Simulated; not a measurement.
## Trial structures of Si5C3: starts and ends

All numbers below come from an electronic-structure code, DFT PBE, scalar-relativistic, plane waves, PAW. All cells share a 420 eV cutoff and Γ-centred k meshes spaced about 0.3 Å⁻¹ or finer (0.25 for metals, 2π included). No spin polarisation in the final relaxations.

Each guess was relaxed in cell and atoms at zero pressure, within the symmetry of its start. All energies are static (0 K, no zero-point motion). Coordination counts C atoms around Si (those within 1.25 times the shortest such distance or 1.15 times the sum of covalent radii; the shortest distance is added where it is long for a bond; a slash parts the counts of unlike sites).

| guess | made from | start group | V start (Å³/atom) | end group | V end (Å³/atom) | coordination at the end | gap on mesh (eV) | E over the lowest end (meV/atom) |
| --- | --- | --- | --- | --- | --- | --- | --- | --- |
| 1 | a cell proposed by chemical analogy | P-4m2 | 13.6 | P-4m2 | 12.4 | Si 2/4/8 from 3.5 Å | 0 | 0 |
| 2 | a cell proposed by chemical analogy | P3m1 | 13.6 | P3m1 | 12.2 | Si 1/3/4/6 from 3.5 Å | 0 | 24 |
| 3 | a cell proposed by chemical analogy | P-43m | 13.6 | P-43m | 12.7 | Si 3/12 from 3.3 Å | 0 | 116 |
| 4 | a cell proposed by chemical analogy | R3m | 13.6 | ? | ? | ? | ? | ? |

Guess 4 as it starts:

```cif
data_structure
_symmetry_space_group_name_H-M 'R3m:H'
_symmetry_Int_Tables_number 160
_cell_length_a 3.4000
_cell_length_b 3.4000
_cell_length_c 32.6000
_cell_angle_alpha 90.000
_cell_angle_beta 90.000
_cell_angle_gamma 120.000
_cell_volume 326.37
loop_
_atom_site_label
_atom_site_type_symbol
_atom_site_symmetry_multiplicity
_atom_site_Wyckoff_symbol
_atom_site_fract_x
_atom_site_fract_y
_atom_site_fract_z
_atom_site_occupancy
Si1 Si 3 a 0.00000 0.00000 0.00000 1
Si2 Si 3 a 0.33333 0.66667 0.15927 1
Si3 Si 3 a 0.66667 0.33333 0.07973 1
Si4 Si 3 a 0.00000 0.00000 0.23930 1
Si5 Si 3 a 0.00000 0.00000 0.31270 1
C1 C 3 a 0.00000 0.00000 0.05980 1
C2 C 3 a 0.33333 0.66667 0.21927 1
C3 C 3 a 0.66667 0.33333 0.13973 1
```

Task: Fill in the missing row: what does this guess relax into, and where does it rank?

Result: It ends in Si and C ordered on diamond sites, space group R3m (No. 160), with a = 3.178 Å, c = 33.546 Å, 12.2 Å³/atom and no gap. It lies 4 meV/atom over the lowest end, within the noise of guess 1 and below guess 2. Counting C atoms around Si, this end has Si 1/3/4/6 from 3.5 Å and the lowest (guess 1) has Si 2/4/8 from 3.5 Å. This end and the lowest (guess 1) both hold Si–Si nets.

```cif
data_structure
_symmetry_space_group_name_H-M 'R3m:H'
_symmetry_Int_Tables_number 160
_cell_length_a 3.1775
_cell_length_b 3.1775
_cell_length_c 33.5459
_cell_angle_alpha 90.000
_cell_angle_beta 90.000
_cell_angle_gamma 120.000
_cell_volume 293.32
loop_
_atom_site_label
_atom_site_type_symbol
_atom_site_symmetry_multiplicity
_atom_site_Wyckoff_symbol
_atom_site_fract_x
_atom_site_fract_y
_atom_site_fract_z
_atom_site_occupancy
Si1 Si 3 a 0.00000 0.00000 0.00934 1
Si2 Si 3 a 0.33333 0.66667 0.15840 1
Si3 Si 3 a 0.66667 0.33333 0.08370 1
Si4 Si 3 a 0.00000 0.00000 0.23314 1
Si5 Si 3 a 0.00000 0.00000 0.30371 1
C1 C 3 a 0.00000 0.00000 0.06575 1
C2 C 3 a 0.33333 0.66667 0.21549 1
C3 C 3 a 0.66667 0.33333 0.14028 1
```

The zero of energy is the elements' standard structures at the same level; no fitted shifts are applied.

Task: Is the lowest end bound against the elements?

Result: No: its formation energy is +0.09 eV/atom. It can't be a ground state, since the elements alone are lower.

For metals, differences of a few meV/atom aren't resolved. The zero gap of P-43m may come from the functional, which often closes small gaps. The reference form of C is held partly by dispersion forces, which this level lacks. Cells relaxed within their symmetry can be saddle points. A lower structure may well exist outside this small set. Some candidate types were left out of the draw beforehand, so a known form may be missing.

The R3m end is best read as SiC-like layers joined through Si–Si bonds on a common tetrahedral network. The carbon neighbours at 3.5 Å are not bonds: that silicon is bound only to other silicon. Size mismatch is the likely source of the energy cost. Si–Si bonds are much longer than Si–C bonds, so a shared lattice compresses the former and stretches the latter. Layering lets the spacing along the stacking axis adjust, whereas the cubic P-43m arrangement has less freedom to do so, which probably explains its 116 meV/atom penalty. Mismatch alone doesn't separate R3m from P3m1, whose listed carbon counts and volumes are the same.

The positive formation energy is telling because SiC itself is a bound compound: the strained Si-rich network loses more than its Si–C bonds gain. Separation into SiC and silicon should therefore be favoured even more strongly than separation into the elements. The absent gaps are not required by electron count, since a fully bonded tetrahedral network of these elements can be semiconducting; strained Si–Si states probably contribute to the closure.

Run times: 8 of the runs behind this (PBE cell relaxation; inputs of 8 atoms) took 13 s to 11 min of wall time each (median 37 s), on one thread of Arm Neoverse V1. Launch command: `dft run input.yaml --threads 1 --pin off --max-ram 2560MiB --backend cpu --events-out ev --progress --plain --runs-dir out`. The hosts were shared, so the times are rough. The program was a development build.
